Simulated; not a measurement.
## Run, Al16SiP15

The input, for the program (plane waves, PAW):

```yaml
crystal:
  lattice:
    - [-5.42980062, 5.42980062, 5.42980062]
    - [5.42980062, -5.42980062, 5.42980062]
    - [5.42980062, 5.42980062, -5.42980062]
  atoms:
    - { symbol: Al, position: [0.0, 0.0, 0.0] }
    - { symbol: Al, position: [0.0, 0.25, 0.75] }
    - { symbol: Al, position: [0.0, 0.5, 0.5] }
    - { symbol: Al, position: [0.0, 0.75, 0.25] }
    - { symbol: Al, position: [0.25, 0.0, 0.75] }
    - { symbol: Al, position: [0.25, 0.25, 0.5] }
    - { symbol: Al, position: [0.25, 0.5, 0.25] }
    - { symbol: Al, position: [0.25, 0.75, 0.0] }
    - { symbol: Al, position: [0.5, 0.0, 0.5] }
    - { symbol: Al, position: [0.5, 0.25, 0.25] }
    - { symbol: Al, position: [0.5, 0.5, 0.0] }
    - { symbol: Al, position: [0.5, 0.75, 0.75] }
    - { symbol: Al, position: [0.75, 0.0, 0.25] }
    - { symbol: Al, position: [0.75, 0.25, 0.0] }
    - { symbol: Al, position: [0.75, 0.5, 0.75] }
    - { symbol: Al, position: [0.75, 0.75, 0.5] }
    - { symbol: P, position: [0.25, 0.25, 0.25] }
    - { symbol: P, position: [0.25, 0.5, 0.0] }
    - { symbol: P, position: [0.25, 0.75, 0.75] }
    - { symbol: P, position: [0.25, 0.0, 0.5] }
    - { symbol: P, position: [0.5, 0.25, 0.0] }
    - { symbol: P, position: [0.5, 0.5, 0.75] }
    - { symbol: P, position: [0.5, 0.75, 0.5] }
    - { symbol: P, position: [0.5, 0.0, 0.25] }
    - { symbol: P, position: [0.75, 0.25, 0.75] }
    - { symbol: P, position: [0.75, 0.5, 0.5] }
    - { symbol: P, position: [0.75, 0.75, 0.25] }
    - { symbol: P, position: [0.75, 0.0, 0.0] }
    - { symbol: P, position: [0.0, 0.25, 0.5] }
    - { symbol: P, position: [0.0, 0.5, 0.25] }
    - { symbol: P, position: [0.0, 0.75, 0.0] }
    - { symbol: Si, position: [0.0, 0.0, 0.75], spin: 1.0 }
kpoints:
  mp_grid: { grid: [3, 3, 3], shift: [0.5, 0.5, 0.5] }
magnetization:
  spin_polarized: true
scf:
  occupations: { method: fermi_dirac }
  lower_state_search: "off"
  max_iter: 200
hamiltonian:
  pseudopotentials: { kind: paw }
  xc: pbe
basis:
  ecutwfc: 420
  fft_grid_basis: typed
output:
  forces: true
  stress: true
  eigenvalues: true
  bader: true
  populations: true
  elf: true
  write_potential: true
  volumetric_format: npy
  dos:
    e_range: [-12, 8]
    de: 0.05
    projected: { site_lists: { Al: [Al], P: [P], Si: [Si] } }
checkpoint:
  read: saved_state
```

The saved state is an earlier solution for the same cell, perhaps on another mesh. The state carries no moments; the state need not be the lowest.

Excerpt of what it printed:

```
SCF iter   1: F=—  Δρ=1.70e-4  dr2=5.66e-5  dr2_m=1.89e-6  M=0.001 μB ∫|m|=0.002 μB
SCF iter   2: F=—  Δρ=1.20e-4  dr2=2.77e-5  dr2_m=9.73e-7  M=0.001 μB ∫|m|=0.001 μB
SCF iter   3: F=—  Δρ=1.42e-5  dr2=1.49e-6  dr2_m=5.05e-7  M=0.001 μB ∫|m|=0.001 μB
SCF iter   4: F=—  Δρ=7.20e-6  dr2=1.89e-7  dr2_m=2.65e-7  M=0.001 μB ∫|m|=0.001 μB
SCF iter   5: F=—  Δρ=5.30e-6  dr2=4.79e-8  dr2_m=1.41e-7  M=0.001 μB ∫|m|=0.001 μB
SCF iter   6: F=-20588.0801 eV  Δρ=3.70e-6  dr2=6.99e-9  dr2_m=7.64e-8  M=0.000 μB ∫|m|=0.001 μB
SCF iter   7: F=-20588.0801 eV  Δρ=2.71e-6  dr2=1.45e-9  dr2_m=4.20e-8  M=0.000 μB ∫|m|=0.001 μB
SCF iter   8: F=-20588.0801 eV  Δρ=2.01e-6  dr2=1.51e-10  dr2_m=2.36e-8  M=0.000 μB ∫|m|=0.000 μB
SCF iter   9: F=-20588.0801 eV  Δρ=1.52e-6  dr2=8.34e-11  dr2_m=1.35e-8  M=0.000 μB ∫|m|=0.000 μB
SCF iter  10: F=-20588.0801 eV  Δρ=2.55e-7  dr2=1.27e-12  dr2_m=3.80e-10  M=0.000 μB ∫|m|=0.000 μB
SCF iter  11: F=-20588.0801 eV  Δρ=5.95e-8  dr2=8.46e-13  dr2_m=1.99e-11  M=0.000 μB ∫|m|=0.000 μB
Magnetization: 0.0000 μB (63.5000 up, 63.5000 down)
Absolute magnetization: 0.0000 μB (∫|ρ↑−ρ↓|, with the PAW one-centre terms)
Spin contamination: 0.0000 ħ² per cell (⟨S²⟩ above its minimum at these occupations)
Per-site moments (μB) at R_I (Å): [(3.899e-7, 0.9699), (3.899e-7, 0.9699), (1.014e-8, 0.9699), (1.014e-8, 0.9699), (3.899e-7, 0.9699), (1.014e-8, 0.9699), (1.014e-8, 0.9699), (1.014e-8, 0.9699), (1.014e-8, 0.9699), (1.014e-8, 0.9699), (1.014e-8, 0.9699), (1.014e-8, 0.9699), (1.014e-8, 0.9699), (1.014e-8, 0.9699), (1.014e-8, 0.9699), (3.899e-7, 0.9699), (6.715e-7, 0.9699), (6.715e-7, 0.9699), (6.715e-7, 0.9699), (6.715e-7, 0.9699), (6.715e-7, 0.9699), (4.296e-7, 0.9699), (6.715e-7, 0.9699), (4.296e-7, 0.9699), (6.715e-7, 0.9699), (6.715e-7, 0.9699), (6.715e-7, 0.9699), (6.715e-7, 0.9699), (6.715e-7, 0.9699), (4.296e-7, 0.9699), (6.715e-7, 0.9699), (3.561e-6, 0.9699)]
Free energy (F): -20588.0801 eV
Harris-Foulkes:  -20588.0801 eV  (|F-HF|=5.09e-11)
Internal energy: -20587.8762 eV  (E = F + TS)
E sigma→0 (E₀):  -20587.9782 eV
Entropy (-TS):   -0.2039 eV (-6.373 meV/atom)
Fermi energy:    5.3220 eV
--- Per-component energies (eV) ---
  E_band       = 94.7959
  E_kinetic    = 1481.1659
  E_local      = -1251.8687  (includes V_loc(G=0)·N_el)
  E_nonlocal   = 711.5571
  E_hartree    = 381.8771
  E_xc         = -1621.8930
  E_vxc        = -1431.4999  (∫ρ·V_xc dr)
  E_paw        = -16535.8468  (= ΣΔE_a)
  E_vpaw       = -178.3127  (= ΣTr[D̂ρ^β])
  E_aug_tail   = 0.0000  (compensation charges beyond the density's cutoff)
  E_ewald      = -3752.8679
  E_smearing   = -0.2039  (= −TS)
--- Forces (eV/Å), atoms counted from 1 ---
  atom   1  Al     0.2594     0.2594    -0.2594
  atom   2  Al     0.2594    -0.2594     0.2594
  atom   3  Al     0.0073    -0.0210     0.0210
  atom   4  Al     0.0073     0.0210    -0.0210
  atom   5  Al    -0.2594     0.2594     0.2594
  atom   6  Al     0.0210     0.0210    -0.0073
  atom   7  Al    -0.0073    -0.0210    -0.0210
  atom   8  Al     0.0210    -0.0073     0.0210
  atom   9  Al    -0.0210     0.0073     0.0210
  atom  10  Al    -0.0210    -0.0073    -0.0210
  atom  11  Al    -0.0210    -0.0210    -0.0073
  atom  12  Al    -0.0210     0.0210     0.0073
  atom  13  Al     0.0210     0.0073    -0.0210
  atom  14  Al    -0.0073     0.0210     0.0210
  atom  15  Al     0.0210    -0.0210     0.0073
  atom  16  Al    -0.2594    -0.2594    -0.2594
  atom  17  P      0.0817     0.0817     0.0233
  atom  18  P      0.0817     0.0233     0.0817
  atom  19  P     -0.0817     0.0817    -0.0233
  atom  20  P     -0.0817    -0.0233     0.0817
  atom  21  P      0.0233     0.0817     0.0817
  atom  22  P      0.0000     0.0000     0.0000
  atom  23  P      0.0233    -0.0817    -0.0817
  atom  24  P      0.0000     0.0000     0.0000
  atom  25  P      0.0817    -0.0817    -0.0233
  atom  26  P     -0.0817     0.0233    -0.0817
  atom  27  P     -0.0817    -0.0817     0.0233
  atom  28  P      0.0817    -0.0233    -0.0817
  atom  29  P     -0.0233    -0.0817     0.0817
  atom  30  P      0.0000     0.0000     0.0000
  atom  31  P     -0.0233     0.0817    -0.0817
  atom  32  Si     0.0000     0.0000     0.0000
--- Stress (GPa, compression-positive) ---
        4.6545       0.0000       0.0000
        0.0000       4.6545       0.0000
        0.0000       0.0000       4.6545
  P = ⅓ Tr σ = 4.6545 GPa (46.545 kbar)
```

Origin: a cell with a point defect, so it need not be a known compound.

Run time: the run behind this (32 atoms in its input) took 1.7 min of wall time on 4 threads (processor not recorded). The program was a development build.
